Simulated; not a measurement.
# Calculated Ge-73 NMR of the central transition for Ge3N4 under strain

Cell: a COD entry, relaxed with PBE at fixed cell and then changed (x stretched by 3 %, ions relaxed).

```
Ge N
1.0
     0.00000    4.15455    4.15455
     4.27919    0.00000    4.15455
     4.27919    4.15455    0.00000
Ge N
6 8
Cartesian
  1.0698 1.0386 1.0386
  1.0698 3.1159 3.1159
  3.2094 3.1159 1.0386
  3.2094 1.0386 3.1159
  4.2792 4.1546 4.1546
  6.4188 6.2318 6.2318
  7.5711 7.3356 7.3356
  3.1269 5.2584 5.2584
  5.2665 5.1280 7.3356
  5.4315 3.0507 5.2584
  7.5711 5.1280 5.1280
  3.1269 3.0507 3.0507
  5.2665 7.3356 5.1280
  5.4315 5.2584 3.0507
```

Atom numbers follow the list; atoms alike are taken as one site, whose name carries the number of the first.

The numbers come from a DFT calculation (PBE, plane waves and PAW (field gradients read without the response of the frozen cores, which leaves them typically 4 to 6 % off), scalar-relativistic, 420 eV cutoff, Γ-centred 6×6×6 k-points, Fermi–Dirac smearing 0.02 eV).

Ge-73 has I = 9/2 and Q = -196.0 mb (Pyykkö 2018); at 28.2 T its Larmor frequency is ν₀ = 42.0 MHz. Only the quadrupole interaction is simulated: positions count from each site's isotropic chemical shift, and J coupling is left out, as are shift anisotropy and dipolar coupling, which fast spinning averages.

Q: What does the Ge-73 spectrum (fast magic-angle spinning) show for each site?

A: 

```tsv
site	first shell	C_Q (MHz)	η	P_Q (MHz)	δ_QIS (ppm)	breadth (kHz)
Ge1	6 N at 2.01–2.06 Å	-13.6	0.34	13.9	-151	14.7
Ge5	4 N at 1.94 Å	3.80	0.00	3.80	-11.4	1.02
```

δ_QIS = −(ν_Q²/30ν₀²)[I(I+1) − 3/4](1 + η²/3) × 10⁶ ppm with ν_Q = 3|C_Q|/[2I(2I−1)]; it falls as 1/B₀² in ppm, and the breadth as 1/B₀ in kHz.

The broadest static pattern spans 42 kHz. The table holds for spinning faster than that; slower spinning leaves sidebands.

An axis of threefold or higher order runs through Ge5, so V_zz lies along it and η is zero.

At this changed cell the PBE pressure is -5 GPa.

The relaxation (3 steps) took 34 s of wall time (34 s of CPU time) and 0.64 GiB at its peak, on 1 thread of Intel Xeon 6975P-C (Granite Rapids) (x86_64; 8 cores open to the job, memory cap 3.0 GiB, no GPU), a shared host with a load of 0.5 a core.
